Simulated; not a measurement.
**BaO: a single-point run**

Wanted: a converged single-point run for BaO, and a check of what comes out. The structure is shown as the input types it. The cell is built on a prototype (CsCl type) and needn't be the phase found in nature.

Method: density functional or hybrid calculation with the settings of its input, plane waves (as first typed).

2 further runs of the same task are left out: 2 that didn't finish.

## (1) The structure to begin with

It takes space group Pm-3m (No. 221, cubic). Conventional cell: a = 3.319 Å, b = 3.319 Å, c = 3.319 Å, α = 90.00°, β = 90.00°, γ = 90.00°. Ba (site symmetry m-3m) has 8 O at 2.87 Å as nearest neighbours. O (site symmetry m-3m) is surrounded by 8 Ba at 2.87 Å.

As a file:

```
Ba O
1.0
     3.31891    0.00000    0.00000
     0.00000    3.31891    0.00000
     0.00000    0.00000    3.31891
Ba O
1 1
Direct
  0.00000 0.00000 0.00000
  0.50000 0.50000 0.50000
```

## (2) Running it

input.yaml reads:

```yaml
crystal:
  lattice:
    - [3.3189077047, 0.0, 0.0]
    - [0.0, 3.3189077047, 0.0]
    - [0.0, 0.0, 3.3189077047]
  atoms:
    - { symbol: Ba, position: [0.0, 0.0, 0.0] }
    - { symbol: O, position: [0.5, 0.5, 0.5] }
kpoints:
  mp_grid: { grid: [4, 4, 4] }
hamiltonian:
  xc: hse06
scf:
  occupations: { method: fixed }
  n_extra_bands: 4
  mixing: { beta: 0.005 }
  max_iter: 96
output:
  forces: true
  stress: true
  eigenvalues: true
```

Run with:

```
$ dft run input.yaml --threads 4 --pin off --max-ram 3686MiB --backend cpu --events-out ev --progress --plain --runs-dir out
```

**Question.** How will this run end, and is anything wrong with its input?

The program finished normally, with warnings (stress exchange threshold loose, stress scf threshold loose). Its log warns: «output.stress: scf.convergence.dr2_threshold = 1e-7 eV (the SCF's general default) is looser than the 2e-10 eV advised for a printed stress (1e-10 eV for each atom of the ...»

Look at the input: scf.mixing.beta is 0.005. What could go wrong: mixing too weak. The residual crept for many cycles and then fell at once, which so weak a step can't do by itself: the program changed its mixing.

Run again and compare: delete scf.mixing.beta (the default then holds).

Of two timed runs behind this (inputs of 2 atoms), the shorter took 12 s of wall time and the longer 14 s, on 4 threads (processor not recorded). Among them: HSE06 single point, 14 s. The program was a development build.
